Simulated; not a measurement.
The elements of this relaxed trial crystal are hidden behind letters.

```
lattice vectors (Å)
   4.0163    0.0000    0.0000
  -2.0082    3.4783    0.0000
   0.0000    0.0000    9.1392
fractional positions
X 0.0000 0.5000 0.3333
X 0.5000 0.0000 0.0000
X 0.5000 0.5000 0.6667
Z 0.5000 0.5000 0.1667
Z 0.0000 0.5000 0.8333
Z 0.5000 0.0000 0.5000
```

All numbers below come from an electronic-structure code, DFT PBE, scalar-relativistic, plane waves, PAW. Settings of the last relaxation (6-atom cell): 420 eV, 12×12×4 k points, Gaussian smearing of 0.02 eV, no spin polarisation.

```
Space group                                : P6_422 (No. 181)
Conventional cell                          : a = 4.016 Å, c = 9.139 Å
Volume per atom                            : 21.28 Å³
Density                                    : 5.63 g/cm³
Energy over the elements                   : −0.545 eV/atom
Gap on the 12×12×4 mesh of the 6-atom cell : 0.50 eV
```

Energies are uncorrected and count from the elements' standard states at the same level.

**Question.** X is a d-block element of period 4 and Z is a p-block element of period 4. Which elements are they?

**Answer.** X = Zn, Z = Se, so the formula is ZnSe. Density times volume gives a mean mass of 5.63 × 21.28/1.6605 = 72.2 u per atom, and this set has 72.2 u. Among the elements that the hints allow, noble gases aside, only these give it. Around Zn lie 4 Se at 2.52 Å; Se is surrounded by 4 Zn at 2.52 Å.

Kohn–Sham gaps at this level usually fall short of measured ones. A structure relaxed within its symmetry needn't be a true minimum.

Wall times with 6 atoms in the input, where recorded: PBE single point, 16 s; PBE cell relaxation (2 runs), 97 s to 3.1 min each. They ran on one thread of Intel Xeon at 2.5 GHz (Skylake/Cascade Lake). Launch command: `dft run input.yaml --threads 1 --pin off --max-ram 2560MiB --backend cpu --events-out ev --progress --plain --runs-dir out`. Each time covers all that its run computed. The hosts were shared, and the program was a development build.
